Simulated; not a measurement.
CsI, CsCl type, relaxed with r2SCAN, was run in a plane-wave code under altered settings. All numbers are computed, without spin polarisation but where a row says otherwise.

```
Cs I
1.0
     4.60814    0.00000    0.00000
     0.00000    4.60814    0.00000
     0.00000    0.00000    4.60814
Cs I
1 1
Cartesian
  0.0000 0.0000 0.0000
  2.3041 2.3041 2.3041
```

The base run's other keys:
```yaml
kpoints:
  mp_grid: { grid: [4, 4, 4] }
hamiltonian:
  xc: hse06
scf:
  occupations: { method: fixed }
  n_extra_bands: 4
```

It takes 10 iterations with 1935 plane waves at 420 eV and 10 k points, and leaves a mean stress of +0.21 GPa. The gap over this mesh is 4.794 eV.

Outcomes, with energy and stress as changes against the base:
```tsv
setting	outcome	ΔF (meV/atom)	Δ mean stress (GPa)	gap on the mesh (eV)	iterations
PBE hybrid, exx coeff -0.2, omega 0.5 1/Å	refused	–	–	–	–
PBE hybrid, exx coeff 0.35, omega 0.2078 1/Å	converged	–	-0.1	5.204	10
PBE hybrid, exx coeff 0.2, omega 0.2078 1/Å	converged	–	0.0	4.592	9
scf.eigensolver.kind: dense	cut off	–	–	–	7
basis.ecutwfc: 160	converged, warned	+26258	-0.1	4.976	13
```
A dash marks a value that wasn't obtained or can't be compared. «Cut off» means the job's short time limit, which needn't be the setting's fault. Stress is positive in compression.

- PBE hybrid, exx coeff -0.2, omega 0.5 1/Å. The program doesn't start. Error: invalid value for `hamiltonian.xc.exx.coeff`: must be finite and in (0, 1]; got -0.2
- PBE hybrid, exx coeff 0.35, omega 0.2078 1/Å. That is 35 % exact exchange, screened with ω = 0.2078 1/Å, against HSE06's 25 % screened at 0.208 1/Å. The mean stress moves by -0.1 GPa and the gap on the mesh by +0.410 eV (to 5.204). Totals of different functionals aren't comparable.
- PBE hybrid, exx coeff 0.2, omega 0.2078 1/Å. That is 20 % exact exchange, screened with ω = 0.2078 1/Å, against HSE06's 25 % screened at 0.208 1/Å. The mean stress moves by 0.0 GPa and the gap on the mesh by -0.202 eV (to 4.592). Totals of different functionals aren't comparable.
- scf.eigensolver.kind: dense. The run had no result when its short time limit came, after 7 iterations (the base needs 10).
- basis.ecutwfc: 160. 461 plane waves in place of 1935. The free energy moves by +26258 meV an atom, the mean stress by -0.1 GPa and the gap on the mesh by +0.182 eV (to 4.976). The basis is too small: these are errors of the cutoff. Warned: cutoff below recommended.

No spin-orbit coupling is included; it can move band edges with weight on the heavy atoms by tenths of an eV.

The program warns that its thresholds are loose for a hybrid's stress.

The meshes of the hybrids are coarse, so their gaps aren't converged to the digits shown.

Timing: 5 of the runs behind this (inputs of 2 atoms; 1 unconverged or failed) lasted 12 s to 2.7 min of wall time each (median 33 s), on 4 threads (processor not recorded). Of these: HSE06 single point, 30 s. Launch command: `dft run input.yaml --threads 4 --pin off --max-ram 3686MiB --backend cpu --events-out ev --progress --plain --runs-dir out`. The program was a development build.
